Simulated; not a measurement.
input.yaml

```yaml
crystal:
  lattice:
    - [0.0, 2.008332944, 2.008332944]
    - [2.008332944, 0.0, 2.008332944]
    - [2.008332944, 2.008332944, 0.0]
  atoms:
    - { symbol: Mo, position: [0.0, 0.0, 0.0] }
hamiltonian:
  xc: revpbe
  pseudopotentials:
    kind: paw
    paw:
      Mo: "pseudopotentials/Mo.paw"
basis:
  ecutwfc: 420
  fft_grid_basis: typed
kpoints:
  mp_grid: { grid: [15, 15, 15], shift: [0, 0, 0] }
magnetization:
  spin_polarized: false
scf:
  occupations: { method: fermi_dirac, width: 0.1 }
  lower_state_search: "off"
output:
  stress: true
```

Terminal output

```
Engine: dft, aarch64-unknown-linux-gnu
Pseudopotentials: kind: paw
Pseudopotential: Mo, paw, valence charge 14, recommended cutoff 420 eV (normal) 
Functional definition: revPBE
  parameter kappa = 1.245
  parameter beta = 0.06672455060314922
  exchange = pbe_x(kappa = kappa, mu = beta*pi^2/3)
  correlation = pbe_c(beta = beta)
Crystal: 1 atoms, lattice volume = 16.201 Å³
Basis set: ecut = 420 eV, 331 PW (Γ)
Bands: 11, of which v1, the nominal top of the filled ones, is band 7 counted from 1 (6 counted from 0)
Symmetry: 48 space group operations
Space group: Fm-3m (ITA 225), of the structure as read, at distance tolerance 2.5e-5 Å
k-points: 120 of 3375
Non-local potential: Mo, projectors of the file, l = 0: 3, l = 1: 2, l = 2: 2, l = 3: 1
PAW form: soft (Blöchl's): semilocal exchange-correlation on the pseudo side does not see the compensation charge
PAW frozen core: Mo, regenerated for the run's functional, and the local potential with it (the file was generated under x = pbe(κ = 0.804, μ = 0.2195149727645171), c = pbe(β = 0.06672455060314922))
PAW one-centre angular grid: Mo, 590 points (default); XC on 64 Gauss nodes
Initial density: superposition of atomic densities (neutral atoms: chi_scale 0, normalization atom), corrected by the library's trained network
Initial wavefunctions: pseudopotential atomic-orbital guess
Functional: x = revpbe(κ = 1.245, μ = 0.2195149727645171), c = pbe(β = 0.06672455060314922)
SCF iter   1: F=—  HF=-4960.608703 eV  |F-HF|=—  |Δ(HF+E_count)|=         —  Δρ=4.43e-3  dr2=2.92e-3  ethr=1.77e-3  ⟨swp⟩=5.0  Hψ=7725  notcnv=0
SCF iter   2: F=—  HF=-4960.607777 eV  |F-HF|=—  |Δ(HF+E_count)|=   9.25e-4  Δρ=1.29e-3  dr2=8.19e-5  ethr=2.09e-5  ⟨swp⟩=2.3  Hψ=2730  notcnv=0
SCF iter   3: F=—  HF=-4960.607801 eV  |F-HF|=—  |Δ(HF+E_count)|=   2.36e-5  Δρ=5.44e-4  dr2=1.43e-5  ethr=5.85e-7  ⟨swp⟩=1.0  Hψ=1322  notcnv=0
iter 4 did not close the SCF: its close was put off for the readings that it lacked (scf_convergence_deferred on its scf_iter line)
SCF iter   4: F=-4960.607809 eV  HF=-4960.607809 eV  |F-HF|=5.43e-8  |Δ(HF+E_count)|=   7.92e-6  Δρ=2.95e-5  dr2=3.96e-8  ethr=1.02e-7  ⟨swp⟩=2.0  Hψ=1925  notcnv=0
iter 5 did not close the SCF: its close was put off for the readings that it lacked (scf_convergence_deferred on its scf_iter line)
SCF iter   5: F=-4960.607809 eV  HF=-4960.607809 eV  |F-HF|=7.26e-10  |Δ(HF+E_count)|=   6.98e-8  Δρ=3.57e-6  dr2=1.14e-9  ethr=2.83e-10  ⟨swp⟩=2.1  Hψ=1862  notcnv=0
SCF iter   6: F=-4960.607809 eV  HF=-4960.607809 eV  |F-HF|=9.09e-13  |Δ(HF+E_count)|=  3.00e-10  Δρ=2.21e-7  dr2=1.97e-12  ethr=8.13e-12  ⟨swp⟩=1.4  Hψ=3996  notcnv=0
SCF 1 converged in 6 iterations: F = -4960.607809 eV  dr2 = 1.97e-12
SCF converged after 6 iterations
Free energy (F): -4960.607809 eV
Harris-Foulkes:  -4960.607809 eV  (|F-HF|=9.09e-13)
Internal energy: -4960.564259 eV  (E = F + TS)
E sigma→0 (E₀):  -4960.586034 eV
Entropy (-TS):   -0.043550 eV (-43.550 meV/atom)
Fermi energy:    19.888894 eV
--- Per-component energies (eV) ---
  E_band       = -63.955504
  E_kinetic    = 440.377100
  E_local      = -811.435742  (includes V_loc(G=0)·N_el)
  E_nonlocal   = 142.451958
  E_hartree    = 268.289281
  E_xc         = -183.256398
  E_vxc        = -228.485988  (∫ρ·V_xc dr)
  E_paw        = -3206.136696  (= ΣΔE_a)
  E_vpaw       = -143.441408  (= ΣTr[D̂ρ^β])
  E_aug_tail   = 0.000039  (compensation charges beyond the density's cutoff)
  E_ewald      = -1610.788213
  E_core_change = -0.065588  (= ΣΔE_core)
  E_smearing   = -0.043550  (= −TS)
  E_closure    = -0.000000  (closes the sum)
  Σ components = -4960.607809   (vs F -4960.607809, Δ=0.00e0)
--- Stress (GPa, compression-positive) ---
        0.262271       0.000000       0.000000
        0.000000       0.262271      -0.000000
        0.000000       0.000000       0.262271
  P = ⅓ Tr σ = 0.2623 GPa (2.623 kbar)
```

Run time: the revPBE equation of state behind this took 0.65 s on 2 threads (processor not recorded). The program was a development build.
